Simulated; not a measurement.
Level of theory: DFT PBE, scalar-relativistic, plane waves, PAW. All cells share a 420 eV cutoff and Γ-centred k meshes spaced at most about 0.3 Å⁻¹ (about 0.25 or finer for metals, 2π included). Cells run with spin keep no moment; the others have no spin polarisation.

Each guess is relaxed in cell and atoms at zero pressure, on a coarse mesh first where it starts far from rest and then on a converged one. The steps can't lower the symmetry of the start, but it can rise. Energies are static (0 K, no zero-point motion).

Two unrelaxed guesses for Ca₃SiN₂:

A.

```yaml
crystal:
  lattice:
    - [3.95755, 0.00000, 0.00000]
    - [0.00000, 3.95755, 0.00000]
    - [0.00000, 0.00000, 8.02840]
  atoms:
    - { symbol: Ca, position: [0.50000, 0.00000, 0.36403] }
    - { symbol: Ca, position: [0.00000, 0.50000, 0.36403] }
    - { symbol: Ca, position: [0.50000, 0.50000, 0.90088] }
    - { symbol: Si, position: [0.50000, 0.50000, 0.25298] }
    - { symbol: N, position: [0.50000, 0.00000, 0.09536] }
    - { symbol: N, position: [0.00000, 0.50000, 0.09536] }
```

B.

```yaml
crystal:
  lattice:
    - [-2.76971, 2.76971, 4.23118]
    - [2.76971, -2.76971, 4.23118]
    - [2.76971, 2.76971, -4.23118]
  atoms:
    - { symbol: Ca, position: [0.26173, 0.26173, 0.00000] }
    - { symbol: Ca, position: [0.73827, 0.73827, 0.00000] }
    - { symbol: Ca, position: [0.00000, 0.00000, 0.00000] }
    - { symbol: Si, position: [0.50000, 0.50000, 0.00000] }
    - { symbol: N, position: [0.25000, 0.75000, 0.50000] }
    - { symbol: N, position: [0.75000, 0.25000, 0.50000] }
```

Question: Which guess leads to the lower structure, and by how much?

Answer: B ends lower, by 0.47 eV/atom. A: P4mm at 21.0 Å³/atom → P4mm at 21.3 Å³/atom; B: I4/mmm at 21.6 Å³/atom → I4/mmm at 24.5 Å³/atom. The shortest distance is 2.03 Å (Si–N) in the end of A and 2.33 Å (Ca–N) in the end of B. End of A. Conventional cell: a = 3.983 Å, c = 8.041 Å. Ca on a site of symmetry 2mm is surrounded by 1 N at 2.40 Å, 4 Ca at 2.82 Å and 2 Si at 2.83 Å; Si has 4 N at 2.03 Å, 1 Ca at 2.62 Å and 4 Ca at 2.83 Å; around N lie 2 Si at 2.03 Å, 1 Ca at 2.40 Å, 4 N at 2.82 Å and 2 Ca at 2.99 Å; 1 more site not described. End of B. Conventional cell: a = 4.141 Å, c = 17.131 Å. Around Ca on a site of symmetry 4mm lie 4 N at 2.33 Å and 1 Si at 3.21 Å; Si is surrounded by 4 Ca at 2.93 Å and 2 Ca at 3.21 Å; N has 4 Ca at 2.33 Å and 4 N at 2.93 Å; 1 more site not described.

Ends held by symmetry can be saddle points. Neither end is the lowest form computed: that has space group P6/mmm (No. 191) and lies 0.48 eV/atom below the better end. Even the lowest of the cells shown lies +0.18 eV/atom against the elements. A magnetic state wasn't ruled out in cells without spin, among them P4mm. Some structure types and database cells were kept out of the candidates from the start, so a known form may be missing.
